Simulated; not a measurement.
The elements of this relaxed trial crystal are hidden behind letters.

```
lattice vectors (Å)
   2.6486    0.0000    0.0000
  -1.3243    2.2938    0.0000
   0.0000    0.0000   13.2718
fractional positions
X 0.0000 0.0000 0.0000
X 0.6667 0.3333 0.1581
X 0.3333 0.6667 0.3167
X 0.6667 0.3333 0.6833
X 0.3333 0.6667 0.8419
Z 0.0000 0.0000 0.5000
Q 0.3333 0.6667 0.0790
Q 0.0000 0.0000 0.2371
Q 0.6667 0.3333 0.3923
Q 0.3333 0.6667 0.6077
Q 0.0000 0.0000 0.7629
Q 0.6667 0.3333 0.9210
```

All numbers below come from DFT PBE, scalar-relativistic, plane waves, PAW. Cutoff 420 eV, Γ-centred 12×12×2 mesh (12-atom cell), Gaussian smearing of 0.02 eV, no spin polarisation.

```
Space group                                 : P-3m1 (No. 164)
Conventional cell                           : a = 2.649 Å, c = 13.272 Å
Volume per atom                             : 6.72 Å³
Density                                     : 4.25 g/cm³
Energy over the elements                    : −2.004 eV/atom
Gap on the 12×12×2 mesh of the 12-atom cell : 3.97 eV
```

Energies are uncorrected and count from the elements' standard states at the same level.

**Question.** X is an s-block element of period 2, Z is a d-block element of period 4 and Q is a p-block element of period 2. Which elements are they?

**Answer.** X = Be, Z = Zn, Q = O, so the formula is Be5ZnO6. Density times volume gives a mean mass of 4.25 × 6.72/1.6605 = 17.2 u per atom, and this set has 17.2 u. Around Be on a site of symmetry -3m lie 6 O at 1.85 Å; Zn has 6 O at 2.09 Å; O on its first site has 6 Be at 1.85 Å; 4 more sites not described. Other sets within the hints have nearly the same mass, so mass alone doesn't settle it; this one was computed.

Kohn–Sham gaps at this level usually fall short of measured ones. A structure relaxed within its symmetry needn't be a true minimum. Another cell of Be5ZnO6 relaxed alike, in P31m, lies 0.47 eV/atom lower, so this cell isn't the stable form at this level.

Wall time of the runs with 12 atoms in the input, where recorded: PBE single point, 7.2 s; PBE cell relaxation (3 runs), 50 to 75 s each. They ran on one thread of Intel Xeon at 2.5 GHz (Skylake/Cascade Lake). Launch command: `dft run input.yaml --threads 1 --pin off --max-ram 2560MiB --backend cpu --events-out ev --progress --plain --runs-dir out`. Each time covers all that its run computed. The hosts were shared, so the times are rough. The program was a development build.
